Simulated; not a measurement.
TePb: reading a single point

```yaml
crystal:
  lattice:
    - [0.00000, 3.13295, 3.13295]
    - [3.13295, 0.00000, 3.13295]
    - [3.13295, 3.13295, 0.00000]
  atoms:
    - { symbol: Pb, position: [0.00000, 0.00000, 0.00000] }
    - { symbol: Te, position: [0.50000, 0.50000, 0.50000] }
```

Method: PBEsol, no spin polarisation; PAW, plane waves to 420 eV, 7×7×7 Γ-centred mesh, fermi-dirac occupations (width 0.0309 eV), atoms fixed.

**Question.** What is the formation energy?

**Answer.** -0.33 eV an atom against the elements' usual phases (free molecules for gases, crystals otherwise, with no correction for O₂ or N₂), so it is bound against them; other compounds may still compete. Relaxing would lower it.

**Question.** Metal or insulator? Give the gap.

**Answer.** The gap is 0.44 eV, direct at the points sampled. A semilocal functional usually gives too small a gap.

**Question.** Describe some of the short contacts.

**Answer.** Pb–Te at 3.13 Å: least valence density 0.23 e/Å³ and ELF 0.32 there. These are pseudo-fields; inside the PAW spheres they differ from the all-electron ones.

**Question.** Give the Bader charges.

**Answer.** Bader charges in e: Te -0.61, Pb +0.61. In the mean Pb gives up most and Te takes most, against the order of Pauling's electronegativities.

Origin: a known structure type with other elements, at an estimated volume, so it need not be a known compound. Caveats: no spin-orbit coupling, which can shift this gap by tenths of an eV; the mesh misses a band edge that the path finds.

Timing: the run behind this (2 atoms in its input) took 16 s of wall time on one thread (processor not recorded). The program was a development build.
